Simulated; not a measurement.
An ordered 8-atom cell of GaB3Sb4 on the zincblende lattice (R3m): a relaxation of cell and atoms in a PAW code (PBE). It starts from a guessed cell.

```yaml
crystal:
  lattice:
    - [1.8933943339, 1.0931517284, 12.3676]
    - [-1.8933943339, 1.0931517284, 12.3676]
    - [0.0, -2.1863034568, 12.3676]
  atoms:
    - { symbol: B, position: [1.0, 0.0, 0.0] }
    - { symbol: B, position: [0.25, 0.25, 0.25] }
    - { symbol: B, position: [0.5, 0.5, 0.5] }
    - { symbol: Ga, position: [0.75, 0.75, 0.75] }
    - { symbol: Sb, position: [0.3125, 0.3125, 0.3125] }
    - { symbol: Sb, position: [0.5625, 0.5625, 0.5625] }
    - { symbol: Sb, position: [0.8125, 0.8125, 0.8125] }
    - { symbol: Sb, position: [0.0625, 0.0625, 0.0625] }
kpoints:
  mp_grid: { grid: [8, 8, 8] }
hamiltonian:
  xc: pbe
scf:
  occupations: { method: fermi_dirac, width: 0.02 }
relax:
  f_tol: 0.005
  cell: {}
```

The output follows, shortened, with numbered blanks.
```
Functional definition: PBE
Crystal: 8 atoms, lattice volume = 153.588 Å³
Basis set: ecut = 420 eV, 3011 PW (Γ), FFT grids on a1−a3, a2−a3, a3
[1]
Symmetry: 6 space group operations
Space group: R3m (ITA 160)
[2]
relax step 1: F+E_penalty+E_count = -30184.24872817 eV  max|allowed force component| = 4.172e0 eV/Å  Δτ_max = 0.0000 Å  P = +11.060 GPa  Ω = 153.588 Å³
--- Relaxed structure (7 steps of the walk, 7 accepted, 1 SCFs on fresh bases) ---
[3]
```

Task: Give the withheld lines. They hold the relaxed structure, the band count, the count of irreducible k points.

Result:
```
[1]
Bands: 50, of which v1, the nominal top of the filled ones, is band 41 counted from 1 (40 counted from 0)
[2]
k-points: 65 of 512 (time reversal used)
[3]
  F+E_penalty+E_count = -30185.81476705 eV   max|allowed force component| = 1.141e-3 eV/Å
  cell:  # Å, volume = 166.7366 Å³
    - [1.931950, 1.115412, 12.895801]
    - [-1.931950, 1.115412, 12.895801]
    - [0.000000, -2.230824, 12.895801]
  atoms:
    - { symbol: B, position: [0.994706, -0.005294, -0.005294] }
    - { symbol: B, position: [0.250149, 0.250149, 0.250149] }
    - { symbol: B, position: [0.505545, 0.505545, 0.505545] }
    - { symbol: Ga, position: [0.751550, 0.751550, 0.751550] }
    - { symbol: Sb, position: [0.309364, 0.309364, 0.309364] }
    - { symbol: Sb, position: [0.564790, 0.564790, 0.564790] }
    - { symbol: Sb, position: [0.820034, 0.820034, 0.820034] }
    - { symbol: Sb, position: [0.053862, 0.053862, 0.053862] }
```
Only the leading digits can be foreseen; the rest is this run's record.

Run as `dft run input.yaml --threads 4 --pin off --max-ram 6451MiB --backend cpu --events-out ev --progress --plain --runs-dir out`. It took 2.7 min on 4 threads of Intel(R) Xeon(R) Processor @ 2.50GHz (Skylake/Cascade Lake), with other jobs on the host, load about 0.9 per core; peak host memory 0.79 GiB.

(Calculated; spin-unpolarised; the phase may be known or hypothetical.)
